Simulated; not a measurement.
Is this Mg2Cd3O5 stable against decomposition?

Level of theory: DFT PBE, scalar-relativistic, plane waves, PAW. All cells share a 420 eV cutoff and Γ-centred k meshes spaced at most about 0.3 Å⁻¹ (about 0.25 or finer for metals, 2π included). No spin polarisation.

The zero of energy is the elements' standard structures at the same level (O₂ as a molecule); no fitted shifts are applied.

All energies are static (0 K, no zero-point motion).

The competitors are the elements and 14 reference phases of this chemical system (from databases or known types, among them CdO, CdO2, Mg15Cd, Mg2Cd, Mg3Cd, Mg5Cd, Mg7Cd, MgCd), relaxed at the same level; other known phases may be missing.

The candidate was reached from: Mg and Cd ordered on rock salt sites.

```cif
data_structure
_symmetry_space_group_name_H-M 'P 1'
_symmetry_Int_Tables_number 1
_cell_length_a 13.5218
_cell_length_b 13.5218
_cell_length_c 13.5218
_cell_angle_alpha 13.651
_cell_angle_beta 13.651
_cell_angle_gamma 13.651
_cell_volume 119.82
loop_
_atom_site_label
_atom_site_type_symbol
_atom_site_fract_x
_atom_site_fract_y
_atom_site_fract_z
_atom_site_occupancy
Mg1 Mg 0.39875 0.39875 0.39875 1
Mg2 Mg 0.60125 0.60125 0.60125 1
Cd1 Cd 0.00000 0.00000 0.00000 1
Cd2 Cd 0.20251 0.20251 0.20251 1
Cd3 Cd 0.79749 0.79749 0.79749 1
O1 O 0.70349 0.70349 0.70349 1
O2 O 0.29651 0.29651 0.29651 1
O3 O 0.90605 0.90605 0.90605 1
O4 O 0.50000 0.50000 0.50000 1
O5 O 0.09395 0.09395 0.09395 1
```

The lowest competing mixture at this composition:

```tsv
phase	space group	source	share of atoms	ΔE_f (eV/atom)
CdO	Fm-3m (No. 225)	textbook type	0.6000	-1.010
MgO	Fm-3m (No. 225)	Materials Project	0.4000	-2.685
```

Question: What are the hull's energy here, the candidate's formation energy and its margin?

Answer: The hull lies at -1.680 eV/atom, the weighted sum of the last column. The candidate has -1.630 eV/atom, which is 50 meV/atom above it. The candidate matches no cell in the subsets of the Crystallography Open Database and the Materials Project at hand. It is metastable at best. Whether it is a true minimum wasn't tested by phonons.
